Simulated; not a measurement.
Suppose Y2Cl3 takes space group P4/mmm (No. 123), with Y on 1d and 1b; Cl on 2e and 1a.

Theory: DFT PBE, scalar-relativistic, plane waves, PAW. Cutoff 420 eV, Γ-centred mesh, Gaussian smearing, no spin polarisation.

Energies over the elements count from the elements' standard structures at the same level (Cl₂ as a molecule), with no fitted energy shifts.

Task: Which cell and coordinates does it relax to?

Result:

Space group P4/mmm (No. 123). a = 5.491 Å, b = 5.491 Å, c = 5.157 Å, α = 90.00°, β = 90.00°, γ = 90.00°
| atom | site | symmetry | x | y | z |
| --- | --- | --- | --- | --- | --- |
| Y | 1d | 4/mmm | 0.5000 | 0.5000 | 0.5000 |
| Y | 1b | 4/mmm | 0.0000 | 0.0000 | 0.5000 |
| Cl | 2e | mmm. | 0.0000 | 0.5000 | 0.5000 |
| Cl | 1a | 4/mmm | 0.0000 | 0.0000 | 0.0000 |

Y on its first site has 4 Cl at 2.75 Å; Y on its second site has 2 Cl at 2.58 Å and 4 Cl at 2.75 Å; Cl on a site of symmetry mmm is surrounded by 4 Y at 2.75 Å; Cl on a site of symmetry 4/mmm has 2 Y at 2.58 Å. Another local minimum with the same sites may exist.

Task: Where does its energy lie, and is it a metal?

Result: The formation energy is −1.41 eV/atom and the gap on the 8×8×8 mesh of the 5-atom cell is 0 eV (a metal).

The last run used Gaussian smearing of 0.10 eV. An odd number of electrons in the primitive cell allows no gap without spin; a larger cell or a magnetic state could open one. The cell is a metal run without spin; a magnetic state may lie lower. Symmetry constrained the relaxation, so the result can be a saddle point. Another cell of Y2Cl3 relaxed alike, in P6_3/mmc, lies 267 meV/atom lower, so this cell isn't the stable form at this level.

Wall time of the runs, where recorded: PBE single point (5 atoms), 2.9 s; PBE cell relaxation (3 runs, 5 to 10 atoms), 17 s to 3 min each. They ran on one thread of Intel Xeon Platinum 8488C (Sapphire Rapids). Launch command: `dft run input.yaml --threads 1 --pin off --max-ram 2560MiB --backend cpu --events-out ev --progress --plain --runs-dir out`. This isn't a like-for-like benchmark. The hosts were shared, and the program was a development build.
